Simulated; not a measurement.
**Which arrangement of a defect in orthorhombic Pca2_1 HfO2 is lowest?**

Calculated with an electronic-structure code (density functional theory, PAW, plane waves); no spin–orbit coupling unless a column names it. Supercell Hf30SnO64, charge +1, a = 10.457 Å, b = 10.035 Å, c = 10.083 Å, α = 90.00°, β = 90.00°, γ = 90.00°, the single k point (¼, ¼, ¼) without its symmetry partners. All starts hold the same atoms, so total energies compare directly. Each was relaxed with PBEsol in a fixed cell; other functionals are single points on PBEsol atoms.

Starts (places in fractions of the cell):
- start 1: Sn started on a Hf site and a Hf vacancy, 3.39 Å apart on the ideal sites at (0.516, 0.634, 0.624; 0.734, 0.634, 0.374)
- start 2: Sn started on a Hf site and a Hf vacancy, 3.45 Å apart on the ideal sites at (0.516, 0.634, 0.624; 0.484, 0.866, 0.374)
- start 3: Sn started on a Hf site and a Hf vacancy, 8.83 Å apart on the ideal sites at (0.516, 0.634, 0.624; 0.016, 0.134, 0.124)
- start 4: Sn started on a Hf site and a Hf vacancy, 3.50 Å apart on the ideal sites at (0.516, 0.634, 0.624; 0.266, 0.866, 0.624)

Which start is likely to end lowest, and by about how much?

PBEsol: start 3, by 0.02 eV over the next; r²SCAN: start 2, by 0.07 eV over the next.

```csv
start,PBEsol energy above the lowest (eV),r²SCAN energy above the lowest (eV),"moment (μB; PBEsol, r²SCAN)",nearest atoms at the end (Å)
start 1,0.05,0.08,5.0; 1.0 (absolute 5.5),"O 2.01, O 2.06, O 2.06, O 2.13"
start 2,0.02,0.00,5.0; 5.0,"O 2.02, O 2.08, O 2.13, O 2.13"
start 3,0.00,0.07,5.0; 5.0,"O 2.02, O 2.08, O 2.11, O 2.12"
start 4,0.07,0.07,5.0; 3.0 (absolute 5.6),"O 2.04, O 2.08, O 2.12, O 2.14"
```

The functionals order the lowest ends differently, within small differences. By r²SCAN the Boltzmann weight of the second against the lowest is about 0.5 at 1000 K, before site counts and vibrations. By r²SCAN, against the pair started farthest apart (start 3), the nearest (start 1) lies 0.01 eV higher, and the lowest (start 2) binds by 0.07 eV; the far pair isn't yet free of its partner and images.

Nearest atoms count from the first placed atom, else from the first vacant site. Each end is a point of small forces, not tested as a minimum, and a lower structure may exist that no start reached.

Wall-clock times with 95 atoms in the input: r2SCAN single point (4 runs), 10 to 11 s each; PBEsol relaxation (4 runs), 14 to 16 s each. They ran on one NVIDIA GB200 GPU, with 8 threads of Arm Neoverse V2. Launch command: `dft run in.yaml --threads 8 --pin off --max-ram 118750MiB --runs-dir r --events-out ev --progress --plain --backend cuda --devices 0, --max-vram 170GiB`. Each time covers all that its run computed. The hosts were shared, and the program was a development build.
